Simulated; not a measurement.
# Is this MnAl5 structure stable?

It was reached by relaxing an invented guess, and it needn't be the stable form of this composition.

Computed with an electronic-structure code, DFT PBE, scalar-relativistic, plane waves, PAW. Plane waves to 420 eV, an 8×8×6 mesh through Γ for the 12-atom cell and 0.10 eV Gaussian smearing; no spin polarisation.

```
CELL_PARAMETERS angstrom
4.93681 0.00000 0.00000
0.00000 4.50836 0.00000
-0.87148 0.00000 8.36334
ATOMIC_POSITIONS crystal
Mn 0.00000 0.34399 0.25000
Mn 0.00000 0.65601 0.75000
Al 0.75996 0.16501 0.65857
Al 0.75996 0.83499 0.15857
Al 0.50000 0.30494 0.25000
Al 0.50000 0.69506 0.75000
Al 0.22914 0.33860 0.53064
Al 0.22914 0.66140 0.03064
Al 0.24004 0.83499 0.34143
Al 0.24004 0.16501 0.84143
Al 0.77086 0.66140 0.46936
Al 0.77086 0.33860 0.96936
```

Formation energies are uncorrected and refer to the elements' standard structures at the same level.

Task: These tests were run: energy against the elements; random kick, then relaxation without symmetry; phonons on a 2×2×1 q mesh; elastic tensor. What do they show?

Result:

```csv
test,result
energy against the elements,−0.09 eV/atom
"random kick, then relaxation without symmetry",returns
phonons on a 2×2×1 q mesh,imaginary modes down to 72i cm⁻¹
elastic tensor,least eigenvalue 0 GPa
```

It fails one test: phonons on a 2×2×1 q mesh. So it isn't even a local minimum. Undecided within the accuracy: elastic tensor.

Trial moments died out on the coarse mesh, so the last step has no spin; another magnetic start might hold. The kick test ran on a coarse mesh. The run for the phonons used an 8×8×6 k mesh and Fermi–Dirac smearing of 0.15 eV. The run for the elastic tensor used an 8×8×6 k mesh and Fermi–Dirac smearing of 0.15 eV.

Wall time of the runs, where recorded: PBE single point (2 runs, 12 atoms), 1.9 to 8.5 s each; PBE cell relaxation (12 atoms), 29 s; PBE elastic-constant run (12 atoms), 26 min; PBE phonon run, 27 min. They ran on 4 threads of Arm Neoverse V2. Launch command: `dft run input.yaml --threads 4 --pin off --max-ram 8192MiB --backend cpu --events-out ev --progress --plain --runs-dir out`. The times give a sense of scale, and aren't a controlled comparison. The hosts were shared, and the program was a development build.
